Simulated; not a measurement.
Input

```yaml
crystal:
  lattice:
    - [4.8856997782, 0.0, 0.0]
    - [0.0, 4.8856997782, 0.0]
    - [0.0, 0.0, 4.8856997782]
  atoms:
    - { symbol: Rh, position: [0.0, 1.0, 1.0] }
    - { symbol: Rh, position: [0.5, 0.5, 0.5] }
    - { symbol: Rh, position: [0.25, 1.0, 0.5] }
    - { symbol: Rh, position: [0.75, 0.0, 0.5] }
    - { symbol: Rh, position: [0.5, 0.25, 1.0] }
    - { symbol: Rh, position: [0.5, 0.75, 1.0] }
    - { symbol: Rh, position: [1.0, 0.5, 0.25] }
    - { symbol: Rh, position: [1.0, 0.5, 0.75] }
hamiltonian:
  xc: pbe
  pseudopotentials:
    kind: paw
    paw:
      Rh: "pseudopotentials/Rh.paw"
basis:
  ecutwfc: 420
  fft_grid_basis: typed
kpoints:
  mp_grid: { grid: [7, 7, 7], shift: [0, 0, 0] }
magnetization:
  spin_polarized: false
scf:
  occupations: { method: fermi_dirac, width: 0.1 }
```

Output

```
Engine: dft, x86_64-unknown-linux-gnu
Pseudopotentials: kind: paw
Pseudopotential: Rh, paw, valence charge 17, recommended cutoff 420 eV (normal) 
Functional definition: PBE
  parameter kappa = 0.804
  parameter beta = 0.06672455060314922
  exchange = pbe_x(kappa = kappa, mu = beta*pi^2/3)
  correlation = pbe_c(beta = beta)
Crystal: 8 atoms, lattice volume = 116.622 Å³
Basis set: ecut = 420 eV, 2301 PW (Γ)
Bands: 82, of which v1, the nominal top of the filled ones, is band 68 counted from 1 (67 counted from 0)
Symmetry: 48 space group operations
Space group: Pm-3n (ITA 223), of the structure as read, at distance tolerance 4.9e-5 Å
k-points: 20 of 343
Non-local potential: Rh, projectors of the file, l = 0: 3, l = 1: 2, l = 2: 2, l = 3: 1
PAW form: soft (Blöchl's): semilocal exchange-correlation on the pseudo side does not see the compensation charge
PAW one-centre angular grid: Rh, 590 points (default); XC on 64 Gauss nodes
Initial density: superposition of atomic densities (neutral atoms: chi_scale 0, normalization atom), corrected by the library's trained network
Initial wavefunctions: pseudopotential atomic-orbital guess
Functional: x = pbe(κ = 0.804, μ = 0.2195149727645171), c = pbe(β = 0.06672455060314922)
SCF iter   1: F=—  HF=-51220.995540 eV  |F-HF|=—  |Δ(HF+E_count)|=         —  Δρ=1.36e-2  dr2=8.74e-2  ethr=1.77e-3  ⟨swp⟩=5.2  Hψ=5242  notcnv=0  defer=29
SCF iter   2: F=—  HF=-51220.990309 eV  |F-HF|=—  |Δ(HF+E_count)|=   5.23e-3  Δρ=5.47e-3  dr2=1.51e-2  ethr=6.43e-5  ⟨swp⟩=1.6  Hψ=1975  notcnv=0  defer=32
SCF iter   3: F=—  HF=-51220.989237 eV  |F-HF|=—  |Δ(HF+E_count)|=   1.07e-3  Δρ=9.76e-4  dr2=3.59e-4  ethr=1.11e-5  ⟨swp⟩=1.9  Hψ=2673  notcnv=0  defer=32
SCF iter   4: F=—  HF=-51220.989323 eV  |F-HF|=—  |Δ(HF+E_count)|=   8.62e-5  Δρ=1.30e-4  dr2=1.40e-5  ethr=2.64e-7  ⟨swp⟩=2.0  Hψ=2910  notcnv=0  defer=32
SCF iter   5: F=—  HF=-51220.989328 eV  |F-HF|=—  |Δ(HF+E_count)|=   4.80e-6  Δρ=4.47e-5  dr2=2.39e-6  ethr=1.03e-8  ⟨swp⟩=1.1  Hψ=1668  notcnv=0  defer=32
SCF iter   6: F=—  HF=-51220.989328 eV  |F-HF|=—  |Δ(HF+E_count)|=   2.17e-7  Δρ=1.76e-5  dr2=1.02e-7  ethr=1.76e-9  ⟨swp⟩=2.2  Hψ=2424  notcnv=0  defer=32
SCF iter   7: F=-51220.989328 eV  HF=-51220.989328 eV  |F-HF|=7.06e-10  |Δ(HF+E_count)|=   1.02e-8  Δρ=3.17e-6  dr2=3.78e-9  ethr=7.35e-11  ⟨swp⟩=2.0  Hψ=3075  notcnv=0
SCF 1 converged in 7 iterations: F = -51220.989328 eV  dr2 = 3.78e-9
SCF converged after 7 iterations
Free energy (F): -51220.989328 eV
Harris-Foulkes:  -51220.989328 eV  (|F-HF|=7.06e-10)
Internal energy: -51220.447344 eV  (E = F + TS)
E sigma→0 (E₀):  -51220.718336 eV
Entropy (-TS):   -0.541984 eV (-67.748 meV/atom)
Fermi energy:    20.793122 eV
--- Per-component energies (eV) ---
  E_band       = -866.765687
  E_kinetic    = 4581.569949
  E_local      = -13184.120263  (includes V_loc(G=0)·N_el)
  E_nonlocal   = 2843.928403
  E_hartree    = 4643.657034
  E_xc         = -1770.970165
  E_vxc        = -2222.738481  (∫ρ·V_xc dr)
  E_paw        = -28697.952960  (= ΣΔE_a)
  E_vpaw       = -2172.727418  (= ΣTr[D̂ρ^β])
  E_aug_tail   = 0.007158  (compensation charges beyond the density's cutoff)
  E_ewald      = -19636.566500
  E_smearing   = -0.541984  (= −TS)
  E_closure    = -0.000000  (closes the sum)
  Σ components = -51220.989328   (vs F -51220.989328, Δ=0.00e0)
```

Time and hardware: the run behind this (8 atoms in its input) took 6.5 s of wall time on 2 threads (processor not recorded). The program was a development build.
